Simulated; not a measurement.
The cell is BTe as a GaSe-type monolayer; cell and atoms were relaxed with r2SCAN. In-plane lattice: a = 3.556 Å, b = 3.556 Å, γ = 120.0°; thickness between the outer nuclei 3.81 Å. B is surrounded by 1 B at 1.71 Å and 3 Te at 2.31 Å; Te is surrounded by 3 B at 2.31 Å.

```xyz
4
Lattice="3.5561 0.0000 0.0000 -1.7780 3.0796 0.0000 0.0000 0.0000 30.8805" Properties=species:S:1:pos:R:3 pbc="T T F"
B     0.0000    2.0531   11.8560
B     0.0000    2.0531   10.1440
Te    1.7780    1.0265   12.9039
Te    1.7780    1.0265    9.0961
```
Two periodic directions, a and b.

4 runs of the program on this cell differ in the functional (and in the settings that go with it). Levels are in eV from each run's valence top; v1 is the last filled band, c1 the first empty one.

Run A, mean stress 0.0 N/m (compression positive):
```
     point     v2     v1    c1    c2
         Γ   0.00   0.00  2.67  2.96
         M  -2.19  -1.71  1.79  2.03
         K  -3.27  -1.27  1.78  4.03
Γ–M (0.72)  -2.17  -1.90  1.78  2.43
```

Run B, mean stress -1.0 N/m (compression positive):
```
     point     v2     v1    c1    c2
         Γ   0.00   0.00  3.17  3.52
         M  -2.27  -1.80  2.19  2.44
         K  -3.47  -1.34  2.18  4.51
Γ–M (0.72)  -2.28  -1.97  2.18  2.86
```

Run C, mean stress -1.0 N/m (compression positive):
```
     point     v2     v1    c1    c2
         Γ   0.00   0.00  3.85  4.20
         M  -2.30  -1.84  2.87  3.10
         K  -3.53  -1.38  2.85  5.20
Γ–M (0.72)  -2.34  -2.00  2.85  3.53
```

Run D, mean stress -3.0 N/m (compression positive):
```
     point     v2     v1    c1    c2
         Γ   0.00   0.00  2.36  2.77
         M  -2.06  -1.54  1.52  1.80
         K  -3.10  -1.12  1.52  3.76
Γ–M (0.72)  -2.00  -1.79  1.51  2.17
```

Question: Match the runs to LDA, r2SCAN, HSE06, PBE0.

Answer: A is r2SCAN, B is HSE06, C is PBE0, D is LDA. In order of the gap: LDA 1.51, r2SCAN 1.78, HSE06 2.18, PBE0 2.85 eV. The stress vanishes for r2SCAN, which relaxed the cell.

No spin polarisation. The prototype was imposed, so other structures may be more stable.

No spin-orbit coupling is included; it can move band edges with weight on the heavy atoms by tenths of an eV.

The stress of a hybrid is loosely converged in these runs.

Where an edge lies off the special points, it is a point of the mesh or the k point where a search put PBE's edge or least direct gap, reused for the other functionals, whose own edges may lie a little apart.

The meshes of the hybrids are coarse, so their gaps aren't converged to the digits shown.

Wall times with 4 atoms in the input: LDA single point, 5.6 s; PBE band structure, 7 s; r2SCAN single point, 13 s; PBE relaxation, 24 s; r2SCAN relaxation, 44 s; PBE0 single point, 2.2 min; HSE06 single point, 2.3 min. They ran on 4 threads of Intel Xeon Platinum 8259CL (Skylake/Cascade Lake). Launch command: `dft run input.yaml --threads 4 --pin off --max-ram 5529MiB --backend cpu --events-out ev --progress --plain --runs-dir out`. Each time covers all that its run computed. The hosts were shared, so the times are rough. The program was a development build.
